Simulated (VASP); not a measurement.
**MgO2: relaxation of cell and atoms with PBE**

MgO2:

```
Mg O
1.0
    -1.99970    1.99970    2.37290
     1.99970   -1.99970    2.37290
     1.99970    1.99970   -2.37290
Mg O
2 4
Direct
  0.25000 0.25000 0.00000
  0.75000 0.75000 0.00000
  0.11510 0.61510 0.73020
  0.61510 0.88490 0.50000
  0.88490 0.38490 0.26980
  0.38490 0.11510 0.50000
```

The cell was built by a generator and needn't be a form met in nature.

* Program: VASP 6.6.1
* Task: relaxation of cell and atoms
* Functional: PBE
* Potentials or basis: VASP PAW PBE potentials, release 64 (Mg, O)
* Cutoff: 700 eV
* k mesh: 12 × 12 × 12
* Occupations: gaussian, width 0.02 eV
* Spin: no spin polarisation
* Target pressure: 104 GPa
* Further INCAR settings: ALGO = Normal; EDIFF = 1e-07; IBRION = 2; EDIFFG = -0.002; NSW = 80; ISIF = 3
* Target pressure: 104 GPa

| Quantity | Value |
| --- | --- |
| Relaxed volume | 6.27 Å³/atom |
| Relaxed cell | a = 3.679 Å, b = 3.679 Å, c = 3.679 Å, α = 114.27°, β = 114.27°, γ = 100.26° |
| Space group after relaxing (to 0.05 Å) | I4/mcm (No. 140) |
| Energy change on relaxing (the enthalpy is what falls) | -49.4 meV/atom |
| Ionic steps | 15 |
| Pressure after relaxing | 104.0 GPa |
| Band gap on the k mesh | 3.75 eV, indirect (least direct gap 4.72 eV) |

Step by step:
```csv
step,energy change (eV),largest force (eV/Å),pressure (GPa),volume (Å³)
1,0.0000,5.2736,108.08,37.96
2,1.8974,4.1204,98.93,38.81
3,0.0710,3.6269,92.41,38.43
4,-0.5339,1.8684,93.59,38.23
5,-0.5533,1.0607,98.89,38.07
6,-0.6124,0.1325,96.53,38.13
7,-0.6077,0.0556,96.88,38.12
8,-0.6055,0.1242,97.01,38.12
9,0.2273,0.0417,115.31,36.85
10,-0.2782,0.0611,104.28,37.59
11,-0.2714,0.0598,104.42,37.58
12,-0.2900,0.0825,103.99,37.61
13,-0.2832,0.0294,104.15,37.60
14,-0.3027,0.0126,103.87,37.63
15,-0.2967,0.0005,103.96,37.62
```

Final structure:
```
Mg O
1.0
    -1.99677    1.99677    2.35881
     1.99677   -1.99677    2.35881
     1.99677    1.99677   -2.35881
Mg O
2 4
Direct
  0.25000 0.25000 0.00000
  0.75000 0.75000 0.00000
  0.12461 0.62461 0.74922
  0.62461 0.87539 0.50000
  0.87539 0.37539 0.25078
  0.37539 0.12461 0.50000
```

Levels at points of the mesh, in eV from the valence-band top:
```csv
k point,band 11,band 12,band 13,band 14,band 15,band 16,band 17,band 18
"(0.00, 0.00, 0.00)",-4.72,-3.91,-3.91,-0.53,5.18,5.18,8.42,11.64
"(0.50, 0.00, 0.00)",-2.86,-2.86,-2.39,-2.39,3.86,3.86,11.19,11.19
"(0.50, 0.50, 0.00)",-4.37,-2.88,-2.60,-1.63,4.49,4.90,10.78,10.78
"(0.50, 0.50, 0.50)",-4.13,-1.67,-1.67,0.00,4.95,4.95,12.33,13.16
```

Run time: 3.2 min on 4 MPI ranks on AMD EPYC 9R45 96-Core Processor (Zen 5), on a shared host, peak memory 0.3 GiB a rank.

Caveat: the cell is relaxed towards a set pressure, so the enthalpy falls and the energy may rise. A k mesh can miss the band edges.
